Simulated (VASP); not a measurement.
**AlAs in VASP: one cell, several levels of theory**

AlAs (zincblende), under -1.0 % biaxial strain in the (111) plane, free along [111] is computed at one geometry. Runs: PBE, r2SCAN.

The runs shown are made with VASP 6.6.1. PAW datasets, plane waves. (Simulation; spin polarisation is off.)

## Step 1: The structure to begin with

The cell comes from an earlier relaxation with r2SCAN in another program, then strained, with the atoms relaxed again.

The symmetry is R3m (No. 160, trigonal); conventional cell a = 3.975 Å, c = 9.883 Å, 22.54 Å³ an atom. Around Al lie 4 As at 2.44–2.46 Å; around As lie 4 Al at 2.44–2.46 Å.

Coordinates:

```cif
data_structure
_symmetry_space_group_name_H-M 'P 1'
_symmetry_Int_Tables_number 1
_cell_length_a 4.0149
_cell_length_b 4.0149
_cell_length_c 4.0149
_cell_angle_alpha 59.338
_cell_angle_beta 59.338
_cell_angle_gamma 59.338
_cell_volume 45.07
loop_
_atom_site_label
_atom_site_type_symbol
_atom_site_fract_x
_atom_site_fract_y
_atom_site_fract_z
_atom_site_occupancy
Al1 Al 0.00073 0.00073 0.00073 1
As1 As 0.24927 0.24927 0.24927 1
```

## Step 2: PBE

Input file INCAR:

```
ENCUT = 520.000000
SIGMA = 0.020000
EDIFF = 1.00e-07
GGA = PE
PREC = Accurate
IBRION = -1
ISIF = 2
ISMEAR = -1
NBANDS = 11
NELM = 120
NSW = 0
LASPH = .TRUE.
LCHARG = .FALSE.
LWAVE = .FALSE.
LREAL = .FALSE.
```

Input file KPOINTS:

```
KPOINTS created by Atomic Simulation Environment
0
Gamma
8 8 8
0 0 0
```

Input file KPOINTS_OPT:

```
special points
7
Reciprocal
0.0000000000 0.0000000000 0.0000000000 1
-0.5000000000 -0.5000000000 0.0000000000 1
-0.3750000000 -0.3750000000 0.2500000000 1
-0.3750000000 0.0000000000 0.3750000000 1
0.0000000000 0.0000000000 0.5000000000 1
-0.5000000000 -0.2500000000 0.2500000000 1
0.0000000000 0.5000000000 0.5000000000 1
```

Input file POSCAR:

```
Al As
 1.0000000000000000
     0.0283892464000000    2.8389246378999999    2.8389246378999999
     2.8389246378999999    0.0283892464000000    2.8389246378999999
     2.8389246378999999    2.8389246378999999    0.0283892464000000
 Al  As
   1   1
Cartesian
  0.0041395093027424  0.0041395093027424  0.0041395093027424
  1.4224201212472576  1.4224201212472576  1.4224201212472574
```

Potentials: the recommended PBE PAW datasets, 8 valence electrons in the neutral cell.

On the command line:

```console
mpirun -np 1 vasp_std
```

Printed to the terminal (iteration lines stand in OSZICAR):

```text
POSCAR found type information on POSCAR AlAs
 POSCAR found :  2 types and       2 ions
 LDA part: xc-table for (Slater+PW92), standard interpolation
 POSCAR, INCAR and KPOINTS ok, starting setup
 FFT: planning ... GRIDC
 FFT: planning ... GRID_SOFT
 FFT: planning ... GRID
 WAVECAR not read
 entering main loop
 Start KPOINTS_OPT (optional k-point list driver)
k-point batch [1-7\7]
```

OSZICAR:

```text
N       E                     dE             d eps       ncg     rms          rms(c)
DAV:   1     0.137453170185E+02    0.13745E+02   -0.28702E+03  1430   0.537E+02
DAV:   2    -0.860061982861E+01   -0.22346E+02   -0.21270E+02  1764   0.882E+01
DAV:   3    -0.958302545687E+01   -0.98241E+00   -0.98099E+00  1843   0.181E+01
DAV:   4    -0.959076397203E+01   -0.77385E-02   -0.77380E-02  1622   0.189E+00
DAV:   5    -0.959091359547E+01   -0.14962E-03   -0.14962E-03  1797   0.258E-01    0.324E+00
DAV:   6    -0.939937524981E+01    0.19154E+00   -0.33277E-01  1550   0.210E+00    0.188E+00
DAV:   7    -0.936512620254E+01    0.34249E-01   -0.16991E-01  1674   0.162E+00    0.682E-01
DAV:   8    -0.936569689857E+01   -0.57070E-03   -0.11191E-02  1578   0.498E-01    0.107E-01
DAV:   9    -0.936581292268E+01   -0.11602E-03   -0.40180E-04  1743   0.116E-01    0.598E-02
DAV:  10    -0.936594003166E+01   -0.12711E-03   -0.16805E-04  1541   0.696E-02    0.683E-03
DAV:  11    -0.936594398326E+01   -0.39516E-05   -0.18870E-05  1745   0.191E-02    0.592E-03
DAV:  12    -0.936594386550E+01    0.11776E-06   -0.20889E-06  1609   0.695E-03    0.168E-03
DAV:  13    -0.936594403784E+01   -0.17234E-06   -0.14289E-07  1719   0.206E-03    0.147E-03
DAV:  14    -0.936594404087E+01   -0.30253E-08   -0.16061E-08   865   0.639E-04
   1 F= -.93659440E+01 E0= -.93659440E+01  d E =-.170849E-10
       N       E                     dE             ncg
DAV:   1     0.104721462998E+04   -0.16810E+04      154
DAV:   2     0.906453903099E+03   -0.14076E+03      207
DAV:   3     0.900847207752E+03   -0.56067E+01      233
DAV:   4     0.900820372801E+03   -0.26835E-01      197
DAV:   5     0.900819920886E+03   -0.45192E-03      203
DAV:   6     0.900819908308E+03   -0.12577E-04      191
DAV:   7     0.900819907885E+03   -0.42376E-06      205
DAV:   8     0.900819907872E+03   -0.12783E-07      168
```

The lines after F= are the extra pass for the points of KPOINTS_OPT, at fixed density; their E is not a total energy.

Parts of OUTCAR:

```text
k-points           NKPTS =     65   k-points in BZ     NKDIM =     65   number of bands    NBANDS=     11

   NELECT =       8.0000    total number of electrons

   dimension x,y,z NGX =    30 NGY =   30 NGZ =   30
   dimension x,y,z NGXF=    60 NGYF=   60 NGZF=   60

  energy-cutoff  :      520.00
  volume of cell :       45.07
      direct lattice vectors                 reciprocal lattice vectors
     0.028389246  2.838924638  2.838924638    -0.178787132  0.177016962  0.177016962
     2.838924638  0.028389246  2.838924638     0.177016962 -0.178787132  0.177016962
     2.838924638  2.838924638  0.028389246     0.177016962  0.177016962 -0.178787132

 k-points in reciprocal lattice and weights: KPOINTS created by Atomic Simulation Env
   0.00000000  0.00000000  0.00000000       0.002
   0.12500000  0.00000000 -0.00000000       0.012
   0.25000000  0.00000000 -0.00000000       0.012
   0.37500000  0.00000000 -0.00000000       0.012
   0.50000000  0.00000000 -0.00000000       0.006
   0.12500000  0.12500000  0.00000000       0.012
   0.25000000  0.12500000  0.00000000       0.023
   0.37500000  0.12500000  0.00000000       0.023
[... 57 more k-points ...]

 E-fermi :   4.3659

 k-point     1 :       0.0000    0.0000    0.0000
  band No.  band energies     occupation
      1      -7.9573      2.00000
      2       3.8558      2.00000
      3       3.9853      2.00000
      4       3.9853      2.00000
      5       6.0400      0.00000
      6       8.1380      0.00000
      7       8.2973      0.00000
      8       8.2973      0.00000
      9      12.8479      0.00000
     10      12.9663      0.00000
     11      12.9663      0.00000

 k-point     2 :       0.1250    0.0000   -0.0000
  band No.  band energies     occupation
      1      -7.8017      2.00000
      2       2.5443      2.00000
      3       3.7109      2.00000
      4       3.8160      2.00000
      5       6.7427      0.00000
      6       8.4416      0.00000
      7       8.5808      0.00000
      8       8.7121      0.00000
      9      12.3219      0.00000
     10      12.3773      0.00000
     11      13.5766      0.00000

 k-point     3 :       0.2500    0.0000   -0.0000
  band No.  band energies     occupation
      1      -7.3693      2.00000
      2       0.5703      2.00000
      3       3.3958      2.00000
      4       3.4831      2.00000
      5       6.5464      0.00000
      6       8.7965      0.00000
      7       8.9018      0.00000
      8      10.4601      0.00000
      9      12.1751      0.00000
     10      12.3256      0.00000
     11      13.3416      0.00000

 k-point     4 :       0.3750    0.0000   -0.0000
  band No.  band energies     occupation
      1      -6.8078      2.00000
      2      -0.9985      2.00000
      3       3.1463      2.00000
      4       3.2177      2.00000
      5       6.1953      0.00000
      6       8.6840      0.00000
      7       8.7625      0.00000
      8      11.6599      0.00000
      9      13.4045      0.00000
     10      13.6871      0.00000
     11      13.7925      0.00000

 k-point     5 :       0.5000    0.0000   -0.0000
  band No.  band energies     occupation
      1      -6.5063      2.00000
      2      -1.6454      2.00000
      3       3.0560      2.00000
      4       3.1212      2.00000
      5       6.0633      0.00000
      6       8.5635      0.00000
      7       8.6398      0.00000
      8      11.6748      0.00000
      9      15.1166      0.00000
     10      15.5069      0.00000
     11      15.6782      0.00000

 k-point     6 :       0.1250    0.1250    0.0000
  band No.  band energies     occupation
      1      -7.7513      2.00000
      2       2.5641      2.00000
      3       3.3935      2.00000
      4       3.4881      2.00000
      5       7.4221      0.00000
      6       7.6213      0.00000
      7       9.0190      0.00000
      8       9.1008      0.00000
      9      11.3262      0.00000
     10      13.2412      0.00000
     11      13.9494      0.00000

 k-point     7 :       0.2500    0.1250    0.0000
  band No.  band energies     occupation
      1      -7.4104      2.00000
      2       1.0790      2.00000
      3       2.9927      2.00000
      4       3.1146      2.00000
      5       7.2584      0.00000
      6       8.1834      0.00000
      7       9.5909      0.00000
      8       9.6603      0.00000
      9      11.5135      0.00000
     10      13.2646      0.00000
     11      14.6382      0.00000

 k-point     8 :       0.3750    0.1250    0.0000
  band No.  band energies     occupation
      1      -6.8784      2.00000
      2      -0.5037      2.00000
      3       2.6046      2.00000
      4       2.7841      2.00000
      5       6.9711      0.00000
      6       8.5283      0.00000
      7       9.5889      0.00000
      8      10.2641      0.00000
      9      13.0927      0.00000
     10      14.2081      0.00000
     11      14.4980      0.00000

 k-point     9 :       0.5000    0.1250    0.0000
  band No.  band energies     occupation
      1      -6.4472      2.00000
      2      -1.4552      2.00000
      3       2.2265      2.00000
      4       2.7958      2.00000
      5       6.8304      0.00000
      6       8.4128      0.00000
      7       9.2383      0.00000
      8      11.8786      0.00000
      9      13.4420      0.00000
     10      15.2883      0.00000
     11      15.6751      0.00000

 k-point    10 :      -0.3750    0.1250   -0.0000
  band No.  band energies     occupation
      1      -6.5484      2.00000
      2      -1.2460      2.00000
      3       2.0931      2.00000
      4       3.0342      2.00000
      5       6.9341      0.00000
      6       8.5461      0.00000
      7       9.0451      0.00000
      8      11.8807      0.00000
      9      13.0589      0.00000
     10      13.8980      0.00000
     11      15.5731      0.00000

 k-point    11 :      -0.2500    0.1250    0.0000
  band No.  band energies     occupation
      1      -7.0620      2.00000
      2      -0.0257      2.00000
      3       2.2770      2.00000
      4       3.4123      2.00000
      5       7.2323      0.00000
      6       8.8292      0.00000
      7       8.9617      0.00000
      8      10.3974      0.00000
      9      11.5129      0.00000
     10      13.8341      0.00000
     11      14.9695      0.00000

 k-point    12 :      -0.1250    0.1250    0.0000
  band No.  band energies     occupation
      1      -7.5507      2.00000
      2       1.5138      2.00000
      3       2.8929      2.00000
      4       3.7399      2.00000
      5       7.3410      0.00000
      6       8.3933      0.00000
      7       8.6053      0.00000
      8       9.7578      0.00000
      9      11.3826      0.00000
     10      12.7141      0.00000
     11      14.6567      0.00000

 k-point    13 :       0.2500    0.2500    0.0000
  band No.  band energies     occupation
      1      -7.1735      2.00000
      2       0.7267      2.00000
      3       2.5355      2.00000
      4       2.6451      2.00000
      5       6.5231      0.00000
      6       7.7316      0.00000
      7      10.7538      0.00000
      8      10.8262      0.00000
      9      11.4489      0.00000
     10      14.0655      0.00000
     11      16.2425      0.00000

 k-point    14 :       0.3750    0.2500   -0.0000
  band No.  band energies     occupation
      1      -6.7266      2.00000
      2      -0.2894      2.00000
      3       1.9974      2.00000
      4       2.2627      2.00000
      5       6.4210      0.00000
      6       7.7755      0.00000
      7      10.6195      0.00000
      8      11.2339      0.00000
      9      13.6121      0.00000
     10      14.9781      0.00000
     11      16.3817      0.00000

 k-point    15 :       0.5000    0.2500    0.0000
  band No.  band energies     occupation
      1      -6.2808      2.00000
      2      -1.1091      2.00000
      3       1.2020      2.00000
      4       2.2644      2.00000
      5       6.4435      0.00000
      6       9.2170      0.00000
      7      10.3454      0.00000
      8      10.8868      0.00000
      9      14.2707      0.00000
     10      15.4068      0.00000
     11      16.8547      0.00000

 k-point    16 :      -0.3750    0.2500    0.0000
  band No.  band energies     occupation
      1      -6.2100      2.00000
      2      -1.1947      2.00000
      3       0.7787      2.00000
      4       2.5377      2.00000
      5       6.7393      0.00000
      6       9.8144      0.00000
      7      10.4480      0.00000
      8      11.5783      0.00000
      9      12.5463      0.00000
     10      13.0314      0.00000
     11      16.6390      0.00000

[... the tables of k-points 17 to 65 left out ...]

  Total        0.9161868      0.9161868      0.9161868     -0.1566787     -0.1566787     -0.1566787
  in kB       32.5661604     32.5661604     32.5661604     -5.5691978     -5.5691978     -5.5691978
  external PRESSURE =      32.5661604 kB  Pullay stress =       0.0000000 kB

 POSITION                                       TOTAL-FORCE (eV/Angst)
 -----------------------------------------------------------------------------------
      0.00414      0.00414      0.00414         0.006052      0.006052      0.006052
      1.42242      1.42242      1.42242        -0.006052     -0.006052     -0.006052
 -----------------------------------------------------------------------------------
    total drift:                               -0.000046     -0.000046     -0.000046

  FREE ENERGIE OF THE ION-ELECTRON SYSTEM (eV)
  ---------------------------------------------------
  free  energy   TOTEN  =        -9.3659440409 eV

  energy  without entropy=       -9.3659440408  energy(sigma->0) =       -9.36594404
```

It took 32 s on 1 MPI rank of Intel Xeon Platinum 8488C, shared host; peak memory 0.2 GiB.

The levels at the points of KPOINTS_OPT are read from vasprun.xml.

Near the gap, in eV above the top of the last filled band v; c is the band after it:

```tsv
point	v−1	v	c	c+1
Γ	0.00	0.00	2.05	4.15
X	-2.29	-2.17	1.37	2.26
U	-3.50	-1.80	2.25	4.84
K	-3.47	-1.91	2.13	5.05
L	-0.93	-0.86	2.08	4.58
W	-3.25	-2.89	4.28	5.56
```

The PBE gap is 1.37 eV and indirect (Γ to X), with 2.05 eV as the least direct one. Pressure: 3.26 GPa, and the largest force is 0.010 eV/Å, on atom 1 (Al).

(Part 1 of 2 ends here.)
